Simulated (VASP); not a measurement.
# HgSe (P3_121) in VASP: a series of runs

One crystal, HgSe, is run at these levels: rev-vdW-DF2, PBE; tasks: relaxation of cell and atoms.

All numbers are computed with VASP 6.6.1; they aren't measurements. Logs are shortened: lines on timing, memory, paths and dates and some standing lists are left out, and cuts for length are marked.

## 1. The structure

Symmetry: P3_121, No. 152, trigonal system. Conventional cell: a = 4.273 Å, b = 4.273 Å, c = 9.799 Å, α = 90.00°, β = 90.00°, γ = 120.00°. Around Hg (site symmetry 2) lie 2 Se at 2.60 Å. Se (site symmetry 2) is surrounded by 2 Hg at 2.60 Å.

The cell was built by a generator and needn't be a form met in nature.

## 2. Relaxation of cell and atoms, rev-vdW-DF2

Input file INCAR:

```
  AGGAC = 0.0
  ALGO = Normal
  EDIFF = 1E-6
  EDIFFG = -0.01
  ENCUT = 600
  GGA = MK
  IBRION = 2
  ISIF = 3
  ISMEAR = 0
  KPAR = 2
  LASPH = T
  LCHARG = F
  LREAL = F
  LUSE_VDW = T
  LWAVE = F
  NELM = 80
  NSW = 90
  PARAM1 = 0.1234
  PARAM2 = 0.711357
  PREC = Accurate
  SIGMA = 0.03
  ZAB_VDW = -1.8867
```

Input file KPOINTS:

```
k-points
0
Gamma
  9 9 3
```

Input file POSCAR:

```
HgSe
1.0
    4.2728256000      0.0000000000      0.0000000000
   -2.1364128000      3.7003755200      0.0000000000
    0.0000000000      0.0000000000      9.7987394900
Hg Se
3 3
Direct
    0.3333000000      0.0000000000      0.3333333300
    0.0000000000      0.3333000000      0.6666666700
    0.6667000000      0.6667000000      0.0000000000
    0.2100000000      0.0000000000      0.8333333300
    0.0000000000      0.2100000000      0.1666666700
    0.7900000000      0.7900000000      0.5000000000
```

Potentials or basis: VASP PAW PBE potentials, release 64 (Hg, Se).

Launch:

```sh
$ cat potpaw_PBE.64/Hg/POTCAR potpaw_PBE.64/Se/POTCAR > POTCAR
$ mpirun -np 2 vasp_std > vasp.out
```

OUTCAR:

```text
EDIFF = 1E-6
   EDIFFG = -0.01
   ENCUT = 600
   GGA = MK
   IBRION = 2
   ISIF = 3
   ISMEAR = 0
   LASPH = T
   LREAL = F
   NELM = 80
   NSW = 90
   PREC = Accurate

 ion  position               nearest neighbor table
   1  0.333  0.000  0.333-   5 2.60   6 2.60   5 3.01   6 3.01
   2  0.000  0.333  0.667-   4 2.60   6 2.60   4 3.01   6 3.01
   3  0.667  0.667  0.000-   4 2.60   5 2.60   5 3.01   4 3.01
   4  0.210  0.000  0.833-   2 2.60   3 2.60   2 3.01   3 3.01
   5  0.000  0.210  0.167-   1 2.60   3 2.60   1 3.01   3 3.01
   6  0.790  0.790  0.500-   1 2.60   2 2.60   1 3.01   2 3.01

  LATTYP: Found a hexagonal cell.
 ALAT       =     4.2728256000
 C/A-ratio  =     2.2932692338

  Lattice vectors:

 A1 = (   4.2728256000,   0.0000000000,   0.0000000000)
 A2 = (  -2.1364128000,   3.7003755200,   0.0000000000)
 A3 = (   0.0000000000,   0.0000000000,   9.7987394900)

Analysis of symmetry for initial positions (statically):
=====================================================================
 Subroutine PRICEL returns:
 Original cell was already a primitive cell.

 Routine SETGRP: Setting up the symmetry group for a
 hexagonal supercell.

 Subroutine GETGRP returns: Found  6 space group operations
 (whereof  2 operations were pure point group operations)
 out of a pool of 24 trial point group operations.

The static configuration has the point symmetry C_2 .
 The point group associated with its full space group is D_3 .

Analysis of symmetry for dynamics (positions and initial velocities):
=====================================================================
 Subroutine PRICEL returns:
 Original cell was already a primitive cell.

 Routine SETGRP: Setting up the symmetry group for a
 hexagonal supercell.

 Subroutine GETGRP returns: Found  6 space group operations
 (whereof  2 operations were pure point group operations)
 out of a pool of 24 trial point group operations.

The dynamic configuration has the point symmetry C_2 .
 The point group associated with its full space group is D_3 .

 Subroutine INISYM returns: Found  6 space group operations
 (whereof  2 operations are pure point group operations),
 and found     1 'primitive' translations

----------------------------------------------------------------------------------------

                                     Primitive cell

  volume of cell :     154.9285

  direct lattice vectors                    reciprocal lattice vectors
     4.272825600  0.000000000  0.000000000     0.234037167  0.135121421  0.000000000
    -2.136412800  3.700375520  0.000000000     0.000000000  0.270242843  0.000000000
     0.000000000  0.000000000  9.798739490     0.000000000  0.000000000  0.102053943

  length of vectors
     4.272825600  4.272825604  9.798739490     0.270242843  0.270242843  0.102053943

[... 110 lines left out ...]
  Fermi-wavevector in a.u.,A,eV,Ry     =   1.152115  2.177181 18.059940  1.327368
  Thomas-Fermi vector in A             =   2.288768
   LORBIT       =      0    0 simple, 1 ext, 2 COOP (PROOUT), +10 PAW based schemes
   GGA     = MK    functional components
   LHFCALC =     F    Hartree Fock is set to
   AEXX    =    0.0000 exact exchange contribution
   IVDW_NL    =     1    kernel type
   BPARAM     = 6.3000
   IVDW    =     0    specifies the selected vdW correction
   LEPSILON=     F    determine dielectric tensor
   LRPA    =     F    only Hartree local field effects (RPA)
 conjugate gradient relaxation of ions
 non-spin polarized calculation
 Gauss-broadening in eV      SIGMA  =   0.03
  energy-cutoff  :      600.00
  volume of cell :      154.93
 maximum number of plane-waves:      5229
 NGX is ok and might be reduce to    36
   NGX = 17   NGY = 17   NGZ = 39

--------------------------------------- Ionic step        1  -------------------------------------------

 number of electron      53.9999996 magnetization

 Free energy of the ion-electron system (eV)
  ---------------------------------------------------
  ext. energy  EPLUGINS =         0.00000000
  ---------------------------------------------------
  free energy    TOTEN  =         0.40177326 eV

  energy without entropy =        0.40211422  energy(sigma->0) =        0.40194374

------------------------ aborting loop because EDIFF is reached ----------------------------------------

  FORCE on cell =-STRESS in cart. coord.  units (eV):
  Direction    XX          YY          ZZ          XY          YZ          ZX
  --------------------------------------------------------------------------------------
  -------------------------------------------------------------------------------------
  Total       -0.4418156     -0.4418156      3.9555283     -0.0000000      0.0000000     -0.0000000
  in kB       -4.5689931     -4.5689931     40.9057065     -0.0000000      0.0000000     -0.0000000
  external PRESSURE =      10.5892401 kB  Pullay stress =       0.0000000 kB
[... 71 lines left out ...]
--------------------------------------- Ionic step        3  -------------------------------------------

 number of electron      53.9999997 magnetization

 E-fermi :   1.7225     XC(G=0):  -9.6380

 val. band max:        1.6975127246   @ k =   0.2222   0.1111   0.0000
 cond. band min:       1.7239116381   @ k =   0.3333   0.0000   0.0000
 fundamental gap:      0.0263989135
 Fermi energy:         1.7224509809

 k-point     1 :       0.0000    0.0000    0.0000
  band No.  band energies     occupation
      1     -11.2459      2.00000
      2     -10.6794      2.00000
      3     -10.6794      2.00000
      4      -4.9269      2.00000
      5      -4.8181      2.00000
      6      -4.8181      2.00000
[... 868 lines left out ...]
  energy  without entropy=       -0.0082347070  energy(sigma->0) =       -0.00903553

Total vdW correction in eV:      8.6095169

[... ionic steps 4 to 17 ...]

--------------------------------------- Ionic step       18  -------------------------------------------

 number of electron      53.9999997 magnetization

------------------------ aborting loop because EDIFF is reached ----------------------------------------
[... 79 lines left out ...]
--------------------------------------- Ionic step       20  -------------------------------------------

 number of electron      53.9999997 magnetization

 Free energy of the ion-electron system (eV)
  ---------------------------------------------------
  ext. energy  EPLUGINS =         0.00000000
  ---------------------------------------------------
  free energy    TOTEN  =        -0.31606572 eV

  energy without entropy =       -0.31508871  energy(sigma->0) =       -0.31557722

 E-fermi :   2.7075     XC(G=0): -10.2075

 val. band max:        2.6724278724   @ k =   0.0000   0.3333   0.3333
 cond. band min:       2.7104677633   @ k =   0.0000   0.2222   0.3333
 fundamental gap:      0.0380398909
 Fermi energy:         2.7074579524

 k-point     1 :       0.0000    0.0000    0.0000
  band No.  band energies     occupation
      1     -10.7880      2.00000
      2     -10.0912      2.00000
      3     -10.0912      2.00000
      4      -4.1910      2.00000
      5      -4.1537      2.00000
      6      -4.1537      2.00000
[... 868 lines left out ...]
  energy  without entropy=       -0.3150887085  energy(sigma->0) =       -0.31557722

Total vdW correction in eV:      8.1244732

 reached required accuracy - stopping structural energy minimisation
```

CONTCAR:

```text
HgSe
   1.00000000000000
     4.0754542432532075    0.0000000000000000    0.0000000000000000
    -2.0377271216266037    3.5294469104494888   -0.0000000000000000
     0.0000000000000000   -0.0000000000000001   10.0044331533529149
  Hg              Se
     3     3
Direct
     0.3470855072457469    1.0000000000000000    0.3333333300000021
     0.0000000000004534    0.3470855072466534    0.6666666699999979
     0.6529144927538000    0.6529144927533465    0.0000000000000000
     0.2933937814868727    0.0000000000000000    0.8333333300000021
     0.0000000000002518    0.2933937814873764    0.1666666699999979
     0.7066062185128753    0.7066062185126237    0.5000000000000000

  0.00000000E+00  0.00000000E+00  0.00000000E+00
  0.00000000E+00  0.00000000E+00  0.00000000E+00
  0.00000000E+00  0.00000000E+00  0.00000000E+00
  0.00000000E+00  0.00000000E+00  0.00000000E+00
  0.00000000E+00  0.00000000E+00  0.00000000E+00
  0.00000000E+00  0.00000000E+00  0.00000000E+00
```

It took 43 min on 2 MPI ranks of Intel Xeon Platinum 8488C (Sapphire Rapids), shared host; peak memory 0.9 GiB.

What came out:

```
Free energy                            : -0.3161 eV
Relaxed volume                         : 23.98 Å³/atom
Relaxed cell                           : a = 4.075 Å, b = 4.075 Å, c = 10.004 Å, α = 90.00°, β = 90.00°, γ = 120.00°
Space group after relaxing (to 0.05 Å) : P3_121 (No. 152)
Energy gained by relaxing              : 119.6 meV/atom
Ionic steps                            : 20
Pressure after relaxing                : 0.0 GPa
Largest force after relaxing           : 0.007 eV/Å
Band gap on the k mesh                 : none (metal or under the smearing width)
```

Forces in eV/Å, atoms in the order of the input:
```
Hg   0.005  0.000  0.000
Hg  -0.002  0.004  0.000
Hg  -0.002 -0.004  0.000
Se   0.007  0.000  0.000
Se  -0.004  0.006  0.000
Se  -0.004 -0.006  0.000
```

The path:
| step | energy change (eV) | largest force (eV/Å) | pressure (GPa) | volume (Å³) |
| --- | --- | --- | --- | --- |
| 1 | 0.0000 | 1.2492 | 1.06 | 154.93 |
| 2 | -0.3558 | 0.5446 | -2.19 | 158.72 |
| 3 | -0.4116 | 0.1911 | -3.90 | 161.61 |
| 4 | -0.6491 | 0.1364 | -0.99 | 149.20 |
| 5 | -0.6574 | 0.1250 | -0.18 | 146.79 |
| 6 | -0.6573 | 0.1234 | -0.07 | 146.50 |
| 7 | -0.6642 | 0.1272 | 0.04 | 146.19 |
| 8 | -0.6773 | 0.1375 | 0.36 | 145.21 |
| 9 | -0.6704 | 0.1501 | 1.09 | 143.14 |
| 10 | -0.6800 | 0.1433 | 0.62 | 144.45 |
| 11 | -0.6845 | 0.1248 | 0.32 | 145.04 |
| 12 | -0.6886 | 0.0852 | -0.35 | 146.34 |
| 13 | -0.6928 | 0.0802 | -0.31 | 146.11 |
| 14 | -0.7033 | 0.0660 | -0.19 | 145.42 |
| 15 | -0.7156 | 0.0386 | 0.10 | 144.04 |
| 16 | -0.7170 | 0.0251 | 0.28 | 143.35 |
| 17 | -0.7166 | 0.0073 | -0.39 | 144.71 |
| 18 | -0.7177 | 0.0106 | -0.03 | 143.95 |
| 19 | -0.7177 | 0.0109 | -0.02 | 143.94 |
| 20 | -0.7178 | 0.0074 | -0.01 | 143.90 |

Final structure:
```cif
data_structure
_symmetry_space_group_name_H-M 'P 1'
_symmetry_Int_Tables_number 1
_cell_length_a 4.0755
_cell_length_b 4.0755
_cell_length_c 10.0044
_cell_angle_alpha 90.000
_cell_angle_beta 90.000
_cell_angle_gamma 120.000
_cell_volume 143.90
loop_
_atom_site_label
_atom_site_type_symbol
_atom_site_fract_x
_atom_site_fract_y
_atom_site_fract_z
_atom_site_occupancy
Hg1 Hg 0.34709 0.00000 0.33333 1
Hg2 Hg 0.00000 0.34709 0.66667 1
Hg3 Hg 0.65291 0.65291 0.00000 1
Se1 Se 0.29339 0.00000 0.83333 1
Se2 Se 0.00000 0.29339 0.16667 1
Se3 Se 0.70661 0.70661 0.50000 1
```

Caveat: the PAW data sets were made with another functional, which shifts forces and pressure a little. The run has no spin-orbit coupling, so splittings on Hg are missing.

(Continued in part 2 of 2.)
